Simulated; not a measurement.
An input:

```yaml
crystal:
  lattice:
    - [3.6333108779, 0.0, 0.0]
    - [-1.8166554389, 3.1465395201, 0.0]
    - [0.0, 0.0, 5.7937486405]
  atoms:
    - { symbol: Tb, position: [0.3333333333, 0.6666666667, 0.25], spin: 6.379 }
    - { symbol: Tb, position: [0.6666666667, 0.3333333333, 0.75], spin: -6.256 }
hamiltonian:
  xc: r2scan
  pseudopotentials:
    kind: paw
    paw:
      Tb: "pseudopotentials/Tb.paw"
basis:
  ecutwfc: 500
  fft_grid_basis: typed
kpoints:
  mp_grid: { grid: [13, 13, 7], shift: [0, 0, 0] }
magnetization:
  spin_polarized: true
scf:
  occupations: { method: fermi_dirac, width: 0.05 }
output:
  stress: true
```

Terminal output

```
Warning: where an SCF of this run starts from atoms to list the orders of its open shells, Tb (site 0, from 0) starts with 5.55 μB on its 4f shell and 0.55 μB on its 5d shell, in the place of the 6.38 μB that the deck gives it: its open shells can hold no more by Hund's first rule. To start from spheres of the given moment, type scf.initial_density.shell_occupations: []
Warning: where an SCF of this run starts from atoms to list the orders of its open shells, Tb (site 1, from 0) starts with -5.55 μB on its 4f shell and -0.55 μB on its 5d shell, in the place of the -6.26 μB that the deck gives it: its open shells can hold no more by Hund's first rule. To start from spheres of the given moment, type scf.initial_density.shell_occupations: []
Engine: dft, x86_64-unknown-linux-gnu
Pseudopotentials: kind: paw
Pseudopotential: Tb, paw, valence charge 19, recommended cutoff 500 eV (meta_gga) 
Functional definition: r2SCAN
  parameter k0 = 0.174
  parameter k1 = 0.065
  parameter a1 = 4.9479
  exchange = r2scan_x(k0 = k0, k1 = k1, a1 = a1)
  correlation = r2scan_c
Crystal: 2 atoms, lattice volume = 66.236 Å³
Basis set: ecut = 500 eV, 1725 PW (Γ), exchange–correlation on 108×108×180 points (64 copies of the dense FFT grid, shifted against one another)
Bands: 31, of which v1, the nominal top of the filled ones, is band 19 counted from 1 (18 counted from 0)
Symmetry: 12 space group operations
Space group: P-6m2 (ITA 187), of the structure as read, at distance tolerance 4.0e-5 Å
Magnetic group: BNS 187.209 (UNI 1439), of the structure as read, at distance tolerance 4.0e-5 Å
k-points: 84 of 1183 (time reversal used)
Non-local potential: Tb, projectors of the file, l = 0: 3, l = 1: 2, l = 2: 2, l = 3: 3
PAW form: soft (Blöchl's): semilocal exchange-correlation on the pseudo side does not see the compensation charge
PAW frozen core: Tb, regenerated for the run's functional (the file was generated under x = pbe(κ = 0.804, μ = 0.2195149727645171), c = pbe(β = 0.06672455060314922))
PAW one-centre angular grid: Tb, 2702 points (default); XC on 160 Gauss nodes
Initial density: superposition of atomic densities (chi_scale 0.1, normalization cell)
Starting moments: Σ|m| = 12.635 μB on 2 of 2 sites
Initial wavefunctions: pseudopotential atomic-orbital guess
Functional: x = r2scan, c = r2scan; τ floored in thin density (d = 2e-4 eV/Å³)
iter 1 solved again at ethr=2.38e-3 eV; its pass at ethr=3.10e-3 eV (dr2=9.06e-1 eV) is discarded
SCF iter   1: F=—  HF=-19911.466620 eV  |F-HF|=—  |Δ(HF+E_count)|=         —  Δρ=3.67e-2 (↑3.67e-2 ↓3.67e-2)  dr2=8.26e-1  dr2_τ=4.80e-3  dr2_m=5.64e-1  M=0.000 μB ∫|m|=12.222 μB  β_m=0.30  ethr=2.38e-3  ⟨swp⟩=2.9  Hψ=29501  notcnv=0
Mixer restart at iter 1: flushing history
spin=Collinear: Kerker preconditioning applied to the charge; magnetization (m = ρ↑ − ρ↓) channel mixes plain (no charge-response kernel on spin).
SCF iter   2: F=—  HF=-19912.129488 eV  |F-HF|=—  |Δ(HF+E_count)|=   6.63e-1  Δρ=2.75e-2 (↑2.75e-2 ↓2.75e-2)  dr2=5.78e-1  dr2_τ=6.72e-3  dr2_m=2.96e-1  M=0.000 μB ∫|m|=12.233 μB  β_m=0.30  ethr=2.17e-3  ⟨swp⟩=3.9  Hψ=11105  notcnv=0  defer=152  κ⁻¹=1.0e0(r=1)
SCF iter   3: F=—  HF=-19913.330625 eV  |F-HF|=—  |Δ(HF+E_count)|=    1.20e0  Δρ=9.61e-3 (↑9.61e-3 ↓9.60e-3)  dr2=8.25e-2  dr2_τ=1.37e-3  dr2_m=3.80e-2  M=0.000 μB ∫|m|=12.379 μB  β_m=0.30  ethr=1.52e-3  ⟨swp⟩=3.0  Hψ=12208  notcnv=0  defer=162  κ⁻¹=5.0e-2(r=2)
SCF iter   4: F=—  HF=-19913.432147 eV  |F-HF|=—  |Δ(HF+E_count)|=   1.02e-1  Δρ=4.37e-3 (↑4.37e-3 ↓4.36e-3)  dr2=4.01e-2  dr2_τ=2.28e-4  dr2_m=4.12e-3  M=-0.000 μB ∫|m|=12.461 μB  β_m=0.30  ethr=2.17e-4  ⟨swp⟩=3.0  Hψ=12488  notcnv=0  defer=270  κ⁻¹=2.3e-2(r=3)
SCF iter   5: F=—  HF=-19913.429572 eV  |F-HF|=—  |Δ(HF+E_count)|=   2.58e-3  Δρ=3.22e-3 (↑3.22e-3 ↓3.21e-3)  dr2=1.34e-2  dr2_τ=1.50e-4  dr2_m=2.42e-3  M=-0.000 μB ∫|m|=12.535 μB  β_m=0.30  ethr=1.06e-4  ⟨swp⟩=2.9  Hψ=11066  notcnv=0  defer=270  κ⁻¹=3.3e-3(r=4)
Error: SIGTERM received: cancelled by the caller after 5 completed SCF iterations
```

The run was cut off at its time limit.

The f occupation was not exhaustively searched.

Time and hardware: the r2SCAN equation of state behind this (2 atoms in its input) was stopped at its time limit after 6.3 min of wall time on 4 threads (processor not recorded). The program was a development build.
